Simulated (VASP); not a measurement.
The system is NaCrO2.

```
CELL_PARAMETERS angstrom
1.49906 0.86548 5.44216
-1.49906 0.86548 5.44216
0.00000 -1.73096 5.44216
ATOMIC_POSITIONS crystal
Na 0.50000 0.50000 0.50000
Cr 0.00000 0.00000 0.00000
O 0.26670 0.26670 0.26670
O 0.73330 0.73330 0.73330
```

The cell was built by a generator and isn't the measured one.

```yaml
Program: VASP 6.6.1
Task: relaxation of cell and atoms
Functional: PBE
Dispersion: D2
Potentials_or_basis: VASP PAW PBE potentials, release 64 (Na_pv, Cr_pv, O)
Cutoff: 600 eV
k_mesh: 7 × 7 × 7
Occupations: fermi-dirac, width 0.05 eV
Spin: collinear spin, ferromagnetic start
Starting_moments: "[0.0, 3.0, 0.0, 0.0] μB"
```

At the start: pressure -6.1 GPa; volume 10.59 Å³/atom.

Question: Where does the relaxation end?

Answer: Over 13 steps the energy falls by 18.4 meV/atom and the volume is 10.16 Å³/atom (-4.0 %); space group R-3m (No. 166, to 0.05 Å); moment 3.00 μB per cell.

The path:
| step | energy change (eV) | largest force (eV/Å) | pressure (GPa) | volume (Å³) |
| --- | --- | --- | --- | --- |
| 1 | 0.0000 | 0.6545 | -6.15 | 42.36 |
| 2 | -0.0475 | 0.4475 | 4.77 | 39.91 |
| 3 | -0.0597 | 0.0835 | 1.09 | 40.65 |
| 4 | -0.0711 | 0.0635 | 0.09 | 40.79 |
| 5 | -0.0729 | 0.0514 | -0.44 | 40.87 |
| 6 | -0.0734 | 0.0380 | 0.02 | 40.71 |
| 7 | -0.0734 | 0.0355 | 0.07 | 40.67 |
| 8 | -0.0734 | 0.0290 | 0.33 | 40.59 |
| 9 | -0.0734 | 0.0332 | 0.19 | 40.64 |
| 10 | -0.0735 | 0.0194 | -0.12 | 40.67 |
| 11 | -0.0735 | 0.0039 | 0.06 | 40.66 |
| 12 | -0.0735 | 0.0043 | 0.01 | 40.66 |
| 13 | -0.0735 | 0.0019 | 0.02 | 40.66 |

Final structure:
```
Na Cr O
1.0
     1.50229    0.86735    5.20066
    -1.50229    0.86735    5.20066
     0.00000   -1.73469    5.20066
Na Cr O
1 1 2
Direct
  0.50000 0.50000 0.50000
  0.00000 0.00000 0.00000
  0.26762 0.26762 0.26762
  0.73238 0.73238 0.73238
```

Caveat: a cell with one magnetic atom can't hold antiferromagnetic order, which such compounds often take.

The PBE+D2 cell relaxation behind this (4 atoms in its input) needed 22 min of wall time on one MPI rank of Intel Xeon 6975P-C (Granite Rapids). Command: `mpirun -np 1 vasp_std > vasp.out`. The host was shared with other jobs, which can slow a run.
